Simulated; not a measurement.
## CuAgS2: input and output

The input, for the program (plane waves, PAW):

```yaml
crystal:
  lattice:
    - [3.54696033, 0.0, 0.0]
    - [-1.77347966, 3.07176321, 0.0]
    - [-1.77347966, 1.02392073, 6.94308331]
  atoms:
    - { symbol: Cu, position: [0.0, 0.0, 0.0], spin: 1, spin_axis: [-0.245, 0.14145, 0.95915] }
    - { symbol: S, position: [0.73, 0.27, 0.19] }
    - { symbol: S, position: [0.274, 0.726, 0.822] }
    - { symbol: Ag, position: [0.155, 0.845, 0.465] }
  symmetry: { tolerance: 0.0003 }
kpoints:
  mp_grid: { grid: [6, 6, 6], shift: [0, 0, 0] }
  band_path:
    path:
      - [0.0, 0.0, 0.0]
      - [0.0, 0.0, -0.5]
      - [-0.3188336, -0.31883521, -0.50000051]
      - [-0.31883357, -0.3623321, -0.18116615]
      - [-0.49999915, -8.9e-07, -6.0e-07]
      - [0.0, 0.0, 0.0]
      - [-0.34058197, -0.34058369, -5.5e-07]
      - [-0.31883359, -0.34058365, -0.34058333]
      - [3.7e-07, -0.50000041, -0.50000021]
      - [0.0, 0.0, 0.0]
    npoints: 6
magnetization:
  noncollinear: true
  spin_orbit: true
scf:
  occupations: { method: fermi_dirac, width: 0.0299 }
  lower_state_search: "off"
  max_iter: 200
hamiltonian:
  pseudopotentials: { kind: paw_fr }
  xc: pbesol
basis:
  ecutwfc: 420
  fft_grid_basis: typed
output:
  forces: true
  stress: true
  eigenvalues: true
  bader: true
  populations: true
  elf: true
  write_potential: true
  volumetric_format: npy
  dos:
    e_range: [-12, 8]
    de: 0.05
    projected: { site_lists: { Ag: [Ag], Cu: [Cu], S: [S] } }
    method: { smearing: { sigma: 0.1, scheme: gaussian } }
checkpoint:
  read: saved_state
```

The saved state is an earlier solution for the same cell, perhaps on another mesh. The state carries no moments; the state need not be the lowest.

Parts of the output:

```
Warning: output.stress: scf.convergence.dr2_threshold = 1e-7 eV (the SCF's general default) is looser than the 4e-10 eV advised for a printed stress (1e-10 eV for each atom of the cell: 4).
Pseudopotentials: kind: paw_fr
Pseudopotential: Cu, paw_fr, valence charge 19, recommended cutoff 420 eV (normal), Cu.paw#standard-fr
Pseudopotential: S, paw_fr, valence charge 6, recommended cutoff 420 eV (normal), S.paw#standard-fr
Pseudopotential: Ag, paw_fr, valence charge 19, recommended cutoff 420 eV (normal), Ag.paw#standard-fr
Functional definition: PBEsol
  exchange = pbesol_x
  correlation = pbesol_c
Crystal: 4 atoms, lattice volume = 75.648 Å³
Basis set: ecut = 420 eV, 1457 PW (Γ), exchange–correlation on 48×48×100 points (8 copies of the dense FFT grid, shifted against one another)
Bands: 60, of which v1, the nominal top of the filled ones, is band 50 counted from 1 (49 counted from 0)
Symmetry: 1 space group operations
k-points: 216
Initial density: read from a saved state, or passed on in memory by an earlier SCF of this step, an earlier step, the calling program or the single point that the run made first
Starting moments: Σ|m| = 1 μB on 1 of 4 sites; this step starts from the density that it was given
Functional: x = pbesol(κ = 0.804, μ = 0.1235), c = pbesol(β = 0.046)
Magnetization: |M| = 0.0000 μB,  M = (+0.0000,  0.0000,  0.0000) μB
Absolute magnetization: 0.0000 μB (∫|m|, with the PAW one-centre terms)
  site 0: m = (+0.0000,  0.0000,  0.0000) μB, |m| = 0.0000 μB  (R = 0.99 Å)
  site 1: m = (+0.0000,  0.0000,  0.0000) μB, |m| = 0.0000 μB  (R = 1.00 Å)
  site 2: m = (+0.0000,  0.0000,  0.0000) μB, |m| = 0.0000 μB  (R = 0.99 Å)
  site 3: m = (+0.0000,  0.0000,  0.0000) μB, |m| = 0.0000 μB  (R = 1.02 Å)
Free energy (F): -15883.1884 eV
Harris-Foulkes:  -15883.1884 eV  (|F-HF|=1.82e-11)
Internal energy: -15883.1752 eV  (E = F + TS)
E sigma→0 (E₀):  -15883.1818 eV
Entropy (-TS):   -0.0132 eV (-3.295 meV/atom)
Fermi energy:    8.8426 eV
--- Per-component energies (eV) ---
  E_band       = -856.1974
  E_kinetic    = 1032.7991
  E_local      = -8855.8563  (includes V_loc(G=0)·N_el)
  E_nonlocal   = 529.7793
  E_hartree    = 3911.5026
  E_xc         = -460.5973
  E_vxc        = -518.7626  (∫ρ·V_xc dr)
  E_paw        = -6629.6173  (= ΣΔE_a)
  E_vpaw       = -867.1626  (= ΣTr[D̂ρ^β])
  E_aug_tail   = 0.0006  (compensation charges beyond the density's cutoff)
  E_ewald      = -5411.8423
  E_core_change = 0.6564  (= ΣΔE_core)
  E_smearing   = -0.0132  (= −TS)
--- Forces (eV/Å), atoms counted from 1 ---
  atom   1  Cu     0.0000     0.0000    -0.1691
  atom   2  S      0.0000     0.0000     0.2974
  atom   3  S      0.0000     0.0000    -0.0492
  atom   4  Ag     0.0000     0.0000    -0.0791
--- Stress (GPa, compression-positive) ---
       -6.0527       0.0000       0.0000
        0.0000      -6.0527       0.0000
        0.0000       0.0000     -10.8909
  P = ⅓ Tr σ = -7.6654 GPa (-76.654 kbar)
--- Löwdin populations: 4 sites ---
  site symbol       q [e]
     0     Cu     18.1804
     1      S      6.5456
     2      S      6.4707
     3     Ag     18.4988
  spilling = 0.0061 (of n_electrons = 50.0000)
--- Bader charges: 4 sites ---
  site symbol  charge [e]  shift [e]  m_x [muB]  m_y [muB]  m_z [muB]
     0     Cu      0.6513     0.0030     0.0000     0.0000     0.0000
     1      S     -0.5352     0.0017     0.0000     0.0000     0.0000
     2      S     -0.4661     0.0025     0.0000     0.0000     0.0000
     3     Ag      0.3499     0.0012     0.0000     0.0000     0.0000
```

Origin: a known structure type with other elements, at an estimated volume, so it need not be a known compound. Caveats: the SCF threshold is loose for a stress; the k mesh is coarse if the cell is a metal.

Run time: the run behind this (4 atoms in its input) needed 8.9 min on 2 threads (processor not recorded). The program was a development build.
